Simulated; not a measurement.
# Two states of YbMn2Bi2

```xyz
5
Lattice="4.6307 0.0265 -0.0054 -2.2924 3.8863 0.1448 -0.0088 0.2700 7.4170" Properties=species:S:1:pos:R:3 pbc="T T T"
Yb   -2.2095    4.0225    7.5341
Mn    0.0250    2.7068    4.7131
Mn    2.2508    1.4189    2.7589
Bi    0.0305    2.5977    2.0250
Bi    2.2476    1.3558    5.5245
```

The numbers come from plane-wave PAW DFT: PBE, 420 eV, 5×5×3 (shifted by 0.5, 0.5, 0.5 steps) k points, fermi-dirac occupations (width 0.06 eV). Nothing was relaxed.

State A: Mn2 up, Mn3 down (collinear spin). State B: Mn2 up, Mn3 up (collinear spin).

Question: Which state is lower, and how do they differ?

Answer: State A is lower by 110.6 meV an atom at zero smearing; in free energy at this smearing B lies +105.5 meV an atom from A.

```
state  free energy (meV/atom)  largest moment in a small sphere (μB)  net moment (μB/cell)           gap on mesh (eV)  pressure (GPa)  largest force (eV/Å)
    A                     0.0                                   3.84                  0.00  0.03 (under the smearing)             1.7                  0.97
    B                   105.5                                   3.84                  8.38                      metal             2.5                  1.14
```

Origin: a cell with some sites substituted, so it need not be a known compound. Caveats: the k mesh is coarse if the cell is a metal; f shells without a U or exact exchange are poorly placed.

Run times: of two timed runs behind this (inputs of 5 atoms), the shorter took 3.5 min of wall time and the longer 5.4 min, on one thread (processor not recorded). The program was a development build.
